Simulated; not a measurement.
**K2PtBr6 (K2PtCl6 type): one cell under locks on the spin (series 3)**

Aim: hold or release the moments of K2PtBr6 (K2PtCl6 type) in several ways at one fixed cell, and compare the energies. Cell and atoms stay fixed. The cell was built by placing the elements on the sites of a structure type; the runs don't test whether it is the stable form.

Method: DFT PBEsol+U (U_eff = 4 eV on Pt d), plane waves, PAW, no spin–orbit coupling unless a run says so.

### Step 1. The starting structure

The structure is cubic, space group Fm-3m (No. 225). Conventional cell: a = 10.350 Å, b = 10.350 Å, c = 10.350 Å, α = 90.00°, β = 90.00°, γ = 90.00°. Around K (site symmetry -43m) lie 12 Br at 3.66 Å. Pt (site symmetry m-3m) has 6 Br at 2.54 Å as nearest neighbours. Br (site symmetry 4mm) is surrounded by 1 Pt at 2.54 Å and 4 K at 3.66 Å.

As a file:

```
CELL_PARAMETERS angstrom
0.00000 5.17500 5.17500
5.17500 0.00000 5.17500
5.17500 5.17500 0.00000
ATOMIC_POSITIONS crystal
K 0.25000 0.25000 0.25000
K 0.75000 0.75000 0.75000
Pt 0.00000 0.00000 0.00000
Br 0.75500 0.24500 0.24500
Br 0.24500 0.75500 0.75500
Br 0.24500 0.75500 0.24500
Br 0.75500 0.24500 0.75500
Br 0.24500 0.24500 0.75500
Br 0.75500 0.75500 0.24500
```

The runs: total moment locked, 4.40 μB per cell; site moments held (series factor 0.8; the input gives the size); total moment locked, 2.00 μB per cell.

An earlier series on this cell reached its lowest free state from «ferromagnetic start, free, symmetry kept, no search», perhaps among other starts (it ended without moments).

### Step 2. Total moment locked, 4.40 μB per cell

Input file input.yaml:

```yaml
crystal:
  lattice:
    - [0.0, 5.17499895, 5.17499895]
    - [5.17499895, 0.0, 5.17499895]
    - [5.17499895, 5.17499895, 0.0]
  atoms:
    - { symbol: K, position: [0.25, 0.25, 0.25] }
    - { symbol: K, position: [0.75, 0.75, 0.75] }
    - { symbol: Pt, position: [0.0, 0.0, 0.0], spin: 4.4 }
    - { symbol: Br, position: [0.755, 0.245, 0.245] }
    - { symbol: Br, position: [0.245, 0.755, 0.755] }
    - { symbol: Br, position: [0.245, 0.755, 0.245] }
    - { symbol: Br, position: [0.755, 0.245, 0.755] }
    - { symbol: Br, position: [0.245, 0.245, 0.755] }
    - { symbol: Br, position: [0.755, 0.755, 0.245] }
basis:
  ecutwfc: 420
  ecutrho_ratio: 4
kpoints:
  mp_grid: { grid: [3, 3, 3] }
hamiltonian:
  xc: pbesol
  hubbard:
    sites:
      - { site: 2, l: d, u_eff: 4.0, starting_ns: [{ spin: up, occupation_matrix: s2up }, { spin: down, occupation_matrix: s2down }] }
    occupation_matrices:
      s2up:
        matrix:
          - [0.97, 0.0, 0.0, 0.0, 0.0]
          - [0.0, 0.97, 0.0, 0.0, 0.0]
          - [0.0, 0.0, 0.97, 0.0, 0.0]
          - [0.0, 0.0, 0.0, 0.97, 0.0]
          - [0.0, 0.0, 0.0, 0.0, 0.97]
      s2down:
        matrix:
          - [0.02, 0.0, 0.0, 0.0, 0.0]
          - [0.0, 0.02, 0.0, 0.0, 0.0]
          - [0.0, 0.0, 0.02, 0.0, 0.0]
          - [0.0, 0.0, 0.0, 0.02, 0.0]
          - [0.0, 0.0, 0.0, 0.0, 0.97]
    ns_hold: { iters: 8 }
scf:
  occupations: { method: gaussian, width: 0.05 }
  lower_state_search: "off"
  max_iter: 150
output:
  forces: true
  stress: true
  eigenvalues: true
  populations: true
  hubbard: { sites: [{ site: 2, l: d }] }
magnetization:
  spin_polarized: true
  initial_magnetization: 4.4
  spin_locking: { lock_magnetization: hard }
```

The typed matrices put 0.97 on the chosen orbitals and 0.02 on the others, and are held for 8 cycles. The lock stays on to the end, so the result is a constrained state.

The run is started by

```bash
> dft run input.yaml --threads 4 --pin off --max-ram 6144MiB --backend cpu --events-out ev --progress --plain --runs-dir out
```

The program printed:

```text
Warning: crystal.symmetry: narrowed to the stabiliser of the occupation matrices — unitary ops 48 → 16; lowered by the specified shell (site 2, l: d); largest admitted image defect 8.9e-16, smallest excluded 9.5e-1 — at a splitting's scale: the group the occupation matrices' own texture admits
Warning: output.stress: scf.convergence.dr2_threshold = 1e-7 eV (the SCF's general default) is looser than the 9e-10 eV advised for a printed stress (1e-10 eV for each atom of the cell: 9). What an SCF threshold leaves in a stress goes as its square root, and in the free energy as the threshold itself, and one threshold admits the most on a small cell: of the crystals measured, under no hybrid functional and no lock of the moments, on runs that ended without the residual-converged pass, on stresses that held no estimate of that error, the worst erred by over 100 MPa in a component at 1e-7 eV an atom and by under 5 at 1e-10. Set scf.convergence.dr2_threshold to 9e-10 eV or tighter. The threshold is an SCF's pass mark: one that does not reach it within its budget of iterations ends unconverged, or closes short of it on a stop that the run arms, and scf.convergence.dr2_threshold's page says what that costs each kind of run
Warning: RAYON_NUM_THREADS=4 ignored (pool sized by the plan → 4); use --threads N
K: projections on atomic orbitals take those of the free atom [Ne] 3s2 3p6 4s1, of charge +0.00 (hamiltonian.pseudopotentials.projection_atoms); the dataset's partial waves leave at most 2.3e-7 of an orbital's norm unspanned inside its sphere
Pt: projections on atomic orbitals take those of the free atom [Kr 4d10 4f14] 5s2 5p6 5d9 6s1, of charge +0.00 (hamiltonian.pseudopotentials.projection_atoms); the dataset's partial waves leave at most 9.1e-5 of an orbital's norm unspanned inside its sphere
Br: projections on atomic orbitals take those of the free atom [Ar 3d10] 4s2 4p5, of charge +0.00 (hamiltonian.pseudopotentials.projection_atoms); the dataset's partial waves leave at most 2.8e-6 of an orbital's norm unspanned inside its sphere
Engine: dft, aarch64-unknown-linux-gnu
Pseudopotentials: kind: paw
Pseudopotential: K, paw, valence charge 9, recommended cutoff 420 eV (normal), K.paw
Pseudopotential: Pt, paw, valence charge 18, recommended cutoff 420 eV (normal), Pt.paw
Pseudopotential: Br, paw, valence charge 7, recommended cutoff 420 eV (normal), Br.paw
Functional definition: PBEsol
  exchange = pbesol_x
  correlation = pbesol_c
Crystal: 9 atoms, lattice volume = 277.179 Å³
Basis set: ecut = 420 eV, 5521 PW (Γ), exchange–correlation on 100×100×100 points (8 copies of the dense FFT grid, shifted against one another)
Bands: 51, of which v1, the nominal top of the filled ones, is band 39 counted from 1 (38 counted from 0)
Symmetry: 16 space group operations
k-points: 6 of 27
Non-local potential: K, projectors of the file, l = 0: 3, l = 1: 2, l = 2: 2
Non-local potential: Pt, projectors of the file, l = 0: 3, l = 1: 2, l = 2: 2, l = 3: 1
Non-local potential: Br, projectors of the file, l = 0: 2, l = 1: 2, l = 2: 2
PAW form: soft (Blöchl's): semilocal exchange-correlation on the pseudo side does not see the compensation charge
PAW frozen core: K, regenerated for the run's functional, and the local potential with it (the file was generated under x = pbe(κ = 0.804, μ = 0.2195149727645171), c = pbe(β = 0.06672455060314922))
PAW frozen core: Pt, regenerated for the run's functional, and the local potential with it (the file was generated under x = pbe(κ = 0.804, μ = 0.2195149727645171), c = pbe(β = 0.06672455060314922))
PAW frozen core: Br, regenerated for the run's functional, and the local potential with it (the file was generated under x = pbe(κ = 0.804, μ = 0.2195149727645171), c = pbe(β = 0.06672455060314922))
PAW one-centre angular grid: K, 110 points (default); XC on 64 Gauss nodes
PAW one-centre angular grid: Pt, 590 points (default); XC on 64 Gauss nodes
PAW one-centre angular grid: Br, 110 points (default); XC on 64 Gauss nodes
Initial density: superposition of atomic densities (chi_scale 0.1, normalization cell, long waves kept (reshape's long-wave potential 0.00 eV rms))
Starting moments: Σ|m| = 4.4 μB on 1 of 9 sites
Initial wavefunctions: pseudopotential atomic-orbital guess
Functional: x = pbesol(κ = 0.804, μ = 0.12345679012345678), c = pbesol(β = 0.046)
SCF iter   1: F=—  HF=-31841.116318 eV  |F-HF|=—  |Δ(HF+E_count)|=         —  Δρ=5.05e-2 (↑5.05e-2 ↓3.33e-2)  dr2=2.91e1  dr2_m=2.04e0  M=4.400 μB ∫|m|=4.404 μB  β_m=0.30  ethr=3.10e-3  ⟨swp⟩=14.1  Hψ=3597  notcnv=0
preconditioner: auto → Kerker (q_TF=auto, 2.209 Å⁻¹)  [metal: Δε(μ)=0.017 eV  Ē_g=6.537 eV  σ=0.050 eV  W_gap=0.19  n_scr=58 (ndim 8)  ℏωp=14.5 eV  f_vac=0.001  D(μ)=8.15/eV (n_scr^D=58)]
spin=Collinear: Kerker preconditioning applied to the charge; magnetization (m = ρ↑ − ρ↓) channel mixes plain (no charge-response kernel on spin).
SCF iter   2: F=—  HF=-31837.113801 eV  |F-HF|=—  |Δ(HF+E_count)|=    4.00e0  Δρ=3.31e-2 (↑3.31e-2 ↓2.64e-2)  dr2=1.11e1  dr2_m=1.32e0  M=4.400 μB ∫|m|=4.405 μB  β_m=0.54  ethr=3.10e-3  ⟨swp⟩=3.0  Hψ=1401  notcnv=0  defer=67
SCF iter   3: F=—  HF=-31835.216959 eV  |F-HF|=—  |Δ(HF+E_count)|=    1.90e0  Δρ=3.93e-2 (↑7.74e-3 ↓3.93e-2)  dr2=6.46e0  dr2_m=1.26e0  M=4.400 μB ∫|m|=4.412 μB  β_m=0.77  ethr=3.10e-3  ⟨swp⟩=3.8  Hψ=1253  notcnv=0  defer=74
SCF iter   4: F=—  HF=-31835.957190 eV  |F-HF|=—  |Δ(HF+E_count)|=   7.40e-1  Δρ=4.01e-2 (↑4.43e-3 ↓4.01e-2)  dr2=9.89e0  dr2_m=9.26e-1  M=4.400 μB ∫|m|=4.412 μB  β_m=0.61  ethr=3.10e-3  ⟨swp⟩=3.1  Hψ=1288  notcnv=0  defer=72
SCF iter   5: F=—  HF=-31835.185532 eV  |F-HF|=—  |Δ(HF+E_count)|=   7.72e-1  Δρ=3.15e-2 (↑2.61e-3 ↓3.15e-2)  dr2=5.83e0  dr2_m=5.99e-1  M=4.400 μB ∫|m|=4.415 μB  β_m=0.80  ethr=3.10e-3  ⟨swp⟩=1.9  Hψ=749  notcnv=0  defer=66
SCF iter   6: F=—  HF=-31834.421285 eV  |F-HF|=—  |Δ(HF+E_count)|=   7.64e-1  Δρ=7.66e-3 (↑1.10e-3 ↓7.66e-3)  dr2=2.92e-1  dr2_m=4.07e-2  M=4.400 μB ∫|m|=4.420 μB  β_m=0.81  ethr=3.10e-3  ⟨swp⟩=2.5  Hψ=940  notcnv=0  defer=66
SCF iter   7: F=—  HF=-31834.384744 eV  |F-HF|=—  |Δ(HF+E_count)|=   3.65e-2  Δρ=1.08e-3 (↑4.87e-4 ↓1.08e-3)  dr2=7.89e-3  dr2_m=8.56e-4  M=4.400 μB ∫|m|=4.422 μB  β_m=0.91  ethr=3.74e-4  ⟨swp⟩=2.8  Hψ=927  notcnv=0  defer=69
preconditioner: auto → Resta (q_TF=auto, 2.209 Å⁻¹)  ε∞=3.0  [insulator: Δε(μ)=0.357 eV  Ē_g=11.534 eV  σ=0.050 eV  W_gap=0.57  n_scr=58 (ndim 8)  ℏωp=16.4 eV  f_vac=0.016  D(μ)=8.21/eV (n_scr^D=58)  ε∞_Penn≈3.0]
spin=Collinear: Resta preconditioning applied to the charge; magnetization (m = ρ↑ − ρ↓) channel mixes plain (no charge-response kernel on spin).
SCF iter   8: F=—  HF=-31834.386259 eV  |F-HF|=—  |Δ(HF+E_count)|=   1.51e-3  Δρ=1.25e-3 (↑2.56e-4 ↓1.25e-3)  dr2=1.01e-2  dr2_m=8.68e-4  M=4.400 μB ∫|m|=4.422 μB  β_m=0.91  ethr=1.01e-5  ⟨swp⟩=2.0  Hψ=934  notcnv=0  defer=69
SCF iter   9: F=—  HF=-31834.385255 eV  |F-HF|=—  |Δ(HF+E_count)|=   1.00e-3  Δρ=6.09e-4 (↑9.85e-5 ↓6.09e-4)  dr2=2.27e-3  dr2_m=1.98e-4  M=4.400 μB ∫|m|=4.422 μB  β_m=0.91  ethr=1.01e-5  ⟨swp⟩=2.0  Hψ=637  notcnv=0  defer=69
Mixer restart at iter 9: flushing history
[... 13 lines left out ...]
SCF iter  23: F=—  HF=-31837.266194 eV  |F-HF|=—  |Δ(HF+E_count)|=   1.71e-4  Δρ=1.54e-4 (↑1.52e-5 ↓1.54e-4)  dr2=1.19e-4  dr2_m=1.34e-5  M=4.400 μB ∫|m|=4.428 μB  β_m=0.87  ethr=1.01e-6  ⟨swp⟩=1.5  Hψ=761  notcnv=0  defer=66
SCF iter  24: F=—  HF=-31837.266246 eV  |F-HF|=—  |Δ(HF+E_count)|=   5.18e-5  Δρ=6.48e-5 (↑6.12e-6 ↓6.48e-5)  dr2=2.20e-5  dr2_m=2.56e-6  M=4.400 μB ∫|m|=4.428 μB  β_m=0.87  ethr=1.52e-7  ⟨swp⟩=2.0  Hψ=850  notcnv=0  defer=66
SCF iter  25: F=—  HF=-31837.266065 eV  |F-HF|=—  |Δ(HF+E_count)|=   1.81e-4  Δρ=4.93e-6 (↑1.69e-6 ↓4.93e-6)  dr2=1.62e-7  dr2_m=1.34e-8  M=4.400 μB ∫|m|=4.428 μB  β_m=0.94  ethr=2.82e-8  ⟨swp⟩=2.0  Hψ=927  notcnv=0  defer=66
iter 26 met the thresholds in force, and the SCF goes on: an eigenvalue changes by 0.66 meV, over its tolerance of 0.50 meV (output.eigenvalues, Limitations)
SCF iter  26: F=-31837.266065 eV  HF=-31837.266065 eV  |F-HF|=1.09e-8  |Δ(HF+E_count)|=   3.96e-8  Δρ=1.65e-6 (↑6.58e-7 ↓1.65e-6)  dr2=2.21e-8  dr2_m=1.50e-9  M=4.400 μB ∫|m|=4.428 μB  β_m=0.97  ethr=1.28e-10  ⟨swp⟩=18.3  Hψ=3696  notcnv=0
iter 27 met the thresholds in force, and the SCF goes on: an eigenvalue changes by 0.51 meV, over its tolerance of 0.50 meV (output.eigenvalues, Limitations)
SCF iter  27: F=-31837.266065 eV  HF=-31837.266065 eV  |F-HF|=6.78e-9  |Δ(HF+E_count)|=   5.38e-9  Δρ=1.03e-6 (↑1.93e-7 ↓1.03e-6)  dr2=8.97e-9  dr2_m=5.79e-10  M=4.400 μB ∫|m|=4.428 μB  β_m=1.00  ethr=2.83e-11  ⟨swp⟩=1.8  Hψ=1712  notcnv=0
Mixer restart at iter 27: flushing history
SCF iter  28: F=-31837.266064 eV  HF=-31837.266065 eV  |F-HF|=3.89e-7  |Δ(HF+E_count)|=   4.64e-8  Δρ=6.63e-6 (↑1.35e-6 ↓6.63e-6)  dr2=4.43e-7  dr2_m=1.89e-8  M=4.400 μB ∫|m|=4.428 μB  β_m=1.00  ethr=1.15e-11  ⟨swp⟩=3.0  Hψ=1134  notcnv=0  κ⁻¹=1.0e0(r=1)
SCF iter  29: F=-31837.266065 eV  HF=-31837.266065 eV  |F-HF|=7.13e-10  |Δ(HF+E_count)|=   4.66e-8  Δρ=3.59e-7 (↑5.57e-8 ↓3.59e-7)  dr2=8.93e-10  dr2_m=7.28e-11  M=4.400 μB ∫|m|=4.428 μB  ethr=1.15e-11  ⟨swp⟩=1.9  Hψ=1853  notcnv=0
WARN: hamiltonian.hubbard: on 1 of 2 specified blocks the occupation matrix of this SCF's result fails the test of the specified filling. At site 2 ↓ (sites count from 0 in the list of atoms of the cell that this SCF solves) the least filled combination of the orbitals specified full has occupation 0.901, and the fullest combination of the orbitals specified empty has occupation 0.901; the filling counts as kept where the first is at least 0.75 and exceeds the second by more than 0.25. The state of this SCF's result may not hold the specified filling, though these bounds can also misjudge a state that does. This warning does not say which state is lower in energy, or whether the specified filling is a self-consistent state at all; see hamiltonian.hubbard.sites[].starting_ns, Limitations, and scf.initial_density.shell_occupations in the input reference
SCF 1 converged in 29 iterations: F = -31837.266065 eV  dr2 = 8.93e-10
SCF converged after 29 iterations
Stability checked in part: among states of this total moment the steps that led to this state did not find it unstable. No probe was made; neither looks for a lower state of another moment (fixed_total_moment; see scf.lower_state_search)
an eigenvalue changed by more than its tolerance at an iteration that met the thresholds in force, so the SCF went on 2 times, its first undamped step at iteration 27: the last check found none over its tolerance
Magnetization: 4.4000 μB (41.2000 up, 36.8000 down)
Absolute magnetization: 4.4180 μB (∫|ρ↑−ρ↓|, with the PAW one-centre terms)
Spin contamination: 0.0033 ħ² per cell (⟨S²⟩ above its minimum at these occupations)
Per-site moments (μB) at R_I (Å): [(0.01712268153486762, 1.5096026383220997), (0.01712268153486757, 1.5096026383220993), (1.2256118590249139, 1.0459966627687498), (0.3434022708779116, 1.0459966627687498), (0.3434022708779117, 1.04599666276875), (0.34340227087791153, 1.0459966627687498), (0.3434022708779117, 1.04599666276875), (0.34340127991939623, 1.0459966627687498), (0.34340127991939634, 1.04599666276875)]
Free energy (F): -31837.266065 eV
Harris-Foulkes:  -31837.266065 eV  (|F-HF|=7.13e-10)
Internal energy: -31837.238745 eV  (E = F + TS)
E sigma→0 (E₀):  -31837.252405 eV
Entropy (-TS):   -0.027320 eV (-3.036 meV/atom)
Fermi energy:    5.579029 (↑ 8.219738, ↓ 2.938321) eV
--- Per-component energies (eV) ---
  E_band       = -759.336520
  E_kinetic    = 1943.731663
  E_local      = -6269.643630  (includes V_loc(G=0)·N_el)
  E_nonlocal   = 655.833142
  E_hartree    = 2296.433934
  E_xc         = -2091.113771
  E_vxc        = -1246.099721  (∫ρ·V_xc dr)
  E_hubbard    = 1.603605  (on-site DFT+U / exact-exchange correction)
  E_vhub       = -14.289231  (the Hubbard potential's part of the band-sum identity)
  E_paw        = -24058.969788  (= ΣΔE_a)
  E_vpaw       = -421.738787  (= ΣTr[D̂ρ^β])
  E_aug_tail   = 0.000202  (compensation charges beyond the density's cutoff)
  E_ewald      = -4316.170476
  E_core_change = 1.056373  (= ΣΔE_core)
  E_smearing   = -0.027320  (= −TS)
  E_closure    = -0.000000  (closes the sum)
  Σ components = -31837.266065   (vs F -31837.266065, Δ=0.00e0)
--- Specified on-site occupations, and those of the state reported ---
  electrons in the specified blocks: 5.9000 specified, 8.7482 found
  site 2 (l=d) ↓: largest change of an orbital's occupation 0.8808; electrons 1.0500 specified, 3.7857 found; spectral distance 1.4493
  site 2 (l=d) ↑: largest change of an orbital's occupation 0.0248; electrons 4.8500 specified, 4.9625 found; spectral distance 0.0507
--- Forces (eV/Å), atoms counted from 1 ---
  atom   1  K      0.00000000     0.00000000     0.00000000
  atom   2  K      0.00000000    -0.00000000     0.00000000
  atom   3  Pt    -0.00000000     0.00000000    -0.00000000
  atom   4  Br     0.94711161     0.00000000     0.00000000
  atom   5  Br    -0.94711161     0.00000000     0.00000000
  atom   6  Br     0.00000000     0.94711161     0.00000000
  atom   7  Br     0.00000000    -0.94711161     0.00000000
  atom   8  Br     0.00000000     0.00000000     0.94711245
  atom   9  Br     0.00000000     0.00000000    -0.94711245
  max |Σ_I F_I| component: 1.11e-16 eV/Å
--- Stress (GPa, compression-positive) ---
        1.474956       0.000000       0.000000
        0.000000       1.474956       0.000000
        0.000000      -0.000000       1.474995
  P = ⅓ Tr σ = 1.4750 GPa (14.750 kbar)
--- Band table (eV; the first three rows and the last of 12) ---
  k-point 0 ↑: bands = ["-93.9720", "-48.2786", "-48.2786", "-48.2786", "-25.3451", "-25.3439", "-11.2385", "-10.5652", "-10.5652", "-10.5652", "-10.5446", "-10.5446", "-8.9102", "-8.9102", "-8.9102", "-8.8942", "-8.8942", "-8.8942", "-1.8059", "-1.7508", "-1.7508", "-1.3488", "-1.3488", "-1.3488", "0.1080", "0.1080", "0.1080", "1.5395", "1.5395", "1.5395", "1.9545", "1.9545", "1.9545", "2.5542", "2.5542", "2.5542", "2.8446", "2.8446", "2.8446", "4.8938", "4.8938", "7.2998", "7.4250", "8.3593", "8.9776", "8.9776", "9.7362", "9.7362", "9.7362", "10.4595", "10.4595"]
  k-point 1 ↑: bands = ["-93.9720", "-48.2786", "-48.2786", "-48.2785", "-25.3448", "-25.3442", "-11.1401", "-10.7167", "-10.6237", "-10.6237", "-10.4957", "-10.4957", "-8.8986", "-8.8986", "-8.8901", "-8.8901", "-8.8791", "-8.8761", "-1.8679", "-1.8679", "-1.5047", "-1.2824", "-1.2824", "-1.2572", "-0.0932", "0.5584", "0.5584", "1.3227", "1.3625", "1.3625", "1.9210", "2.0148", "2.0148", "2.1390", "2.3589", "2.3589", "2.5348", "2.5348", "2.6082", "4.5773", "4.5773", "8.2264", "8.4943", "9.0368", "9.6763", "9.6763", "9.9024", "10.5038", "10.5038", "10.7102", "11.0583"]
  k-point 2 ↑: bands = ["-93.9720", "-48.2786", "-48.2786", "-48.2786", "-25.3448", "-25.3443", "-11.1211", "-10.7266", "-10.5899", "-10.5899", "-10.5548", "-10.5380", "-8.8930", "-8.8918", "-8.8918", "-8.8824", "-8.8824", "-8.8645", "-2.0727", "-1.7541", "-1.3866", "-1.2712", "-1.2356", "-1.2356", "0.3280", "0.3280", "0.6024", "1.3639", "1.3639", "1.4373", "1.5594", "1.7353", "2.0839", "2.0839", "2.2856", "2.2856", "2.4963", "2.4963", "2.8266", "3.8513", "4.8820", "8.5011", "8.8569", "9.4193", "9.5638", "10.1300", "10.6694", "10.6694", "10.7265", "10.7717", "11.3140"]
  k-point 5 ↓: bands = ["-93.2526", "-47.4118", "-47.4118", "-47.4118", "-25.3392", "-25.3392", "-10.6746", "-10.3752", "-10.1931", "-10.1670", "-10.0950", "-10.0573", "-8.8875", "-8.8812", "-8.8698", "-8.8631", "-8.8583", "-8.8492", "-0.8446", "-0.5671", "-0.5176", "-0.4716", "-0.3961", "-0.1081", "0.6766", "0.8922", "1.1135", "1.7263", "1.7634", "1.7693", "1.8848", "1.9759", "2.4298", "2.5605", "2.5821", "2.7785", "2.9065", "2.9588", "2.9972", "5.4804", "5.9616", "9.4749", "9.8350", "9.8575", "10.0216", "10.6666", "10.6980", "10.8900", "11.0501", "11.2154", "11.2449"]
Occupation matrices written to <dir>
--- Löwdin populations: 9 sites ---
  site symbol       q [e]    m [muB]
     0      K      8.3510     0.0384
     1      K      8.3510     0.0384
     2     Pt     17.4942     1.2000
     3     Br      7.2408     0.5126
     4     Br      7.2408     0.5126
     5     Br      7.2408     0.5126
     6     Br      7.2408     0.5126
     7     Br      7.2408     0.5126
     8     Br      7.2408     0.5126
  spilling = 0.004599 (of n_electrons = 78.000000)
--- Occupation matrices: 1 shell (run DFT+U table (all-electron-ortho-atomic); ε = 8.46e-4) ---
  Pt2 d_5D: site group Oh (m-3m)
  Pt2 d_5D up     Tr n = 4.9625  λ = 0.989 0.989 0.995 0.995 0.995  [2× z2 0.50 (Eg 1.00) Eg(1.00) | 3× xz 0.33 (T2g 1.00) T2g(1.00)]
  Pt2 d_5D dn     Tr n = 3.7857  λ = 0.542 0.542 0.901 0.901 0.901  [2× z2 0.50 (Eg 1.00) Eg(1.00) | 3× xz 0.33 (T2g 1.00) T2g(1.00)]
  specified occupation → Pt2 d_5D up: matrix, ‖Δ‖_F = 0.0507, Tr Δ = -0.1125, displaced = 0.0563, d_λ = 0.0507; orbital distance = 0.0000
  specified occupation → Pt2 d_5D dn: matrix, ‖Δ‖_F = 1.4494, Tr Δ = -2.7357, displaced = 1.4371, d_λ = 1.4493; orbital distance = 0.8165
  Tr n, λ and their labels are of the run-group-symmetrised matrices; stabiliser: 48 of 96 elements of G0×{1,Θ} (closed), max defect 1.1e-5 at τ = 1.8e-4
```

Wall time 11 s (4 threads of Arm Neoverse V1, shared host); peak memory 0.84 GiB.

It ends with no gap, pressure 1.5 GPa, moments in spheres Pt 1.23; Br 0.34 μB, largest force component 0.95 eV/Å, 16 symmetry operations imposed. The program reports that the typed filling wasn't kept.

How the shells are filled (orbitals counted by the eigenvalues of the occupation matrices):

```csv
shell,channel,electrons,over 0.8,0.2 to 0.8,under 0.2
Pt 5d (atom 3),up,4.96,5,0,0
Pt 5d (atom 3),down,3.79,3,2,0
```

(Continued in part 2 of 3.)
